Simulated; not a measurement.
## rocksalt-structured PdSb

Method: PBE, scalar-relativistic; no spin polarisation; PAW, 420 eV, Γ-centred 12×12×12 mesh, 0.05 eV Gaussian smearing; PAW files: the program's generated set soft_2.

```
Pd Sb
1.0
     0.00000    2.77670    2.77670
     2.77670    0.00000    2.77670
     2.77670    2.77670    0.00000
Pd Sb
1 1
Direct
  0.50000 0.50000 0.50000
  0.00000 0.00000 0.00000
```

This is a trial structure; measured cells of the compound in the Crystallography Open Database are in space group P63/mmc.

The cell is relaxed to zero pressure at this level.

Path: Γ–X–U | K–Γ–L–W–X, with Γ = (0.000, 0.000, 0.000), X = (0.500, 0.000, 0.500), U = (0.625, 0.250, 0.625), K = (0.375, 0.375, 0.750), L = (0.500, 0.500, 0.500), W = (0.500, 0.250, 0.750) in reciprocal vectors of the calculation's cell.

Is it a metal or an insulator, and if it has a gap, where are the band edges on this path?

A metal: bands cross the Fermi level.

Levels between -5 and 3 eV from the Fermi level at the path's named points:
| point | below E_F (eV) | above E_F (eV) |
| --- | --- | --- |
| Γ | -3.00 -3.00 -3.00 -2.98 -2.98 | 1.57 1.57 1.57 |
| X | -4.23 -3.56 -2.71 -2.25 -2.25 -1.22 -1.08 -1.08 | 2.02 |
| U and K | -4.32 -4.15 -3.59 -2.35 -2.33 -1.72 -1.24 | 0.65 |
| L | -4.16 -4.16 -2.48 -2.48 -1.81 |  |
| W | -4.11 -4.01 -4.01 -2.25 -1.59 -1.59 -1.40 -1.17 |  |

The calculation's cell holds 33 valence electrons, an odd number. Without magnetic order each band takes two, so one stays part-filled and the crystal must be a metal. (Only strong correlation, outside this picture, could make a Mott insulator of it.)

Spin–orbit coupling, which matters for such heavy elements, is left out. Spin polarisation wasn't tried.

The PBE single point behind this (2 atoms in its input) needed 11 s (wall time) on 2 threads of Arm Neoverse V2, with a peak memory of 0.39 GiB. The command was `dft run input.yaml --threads 2 --pin off --max-ram 2662MiB --backend cpu --events-out ev --progress --plain --runs-dir out`. The host was shared, so the time is rough. The program was a development build.
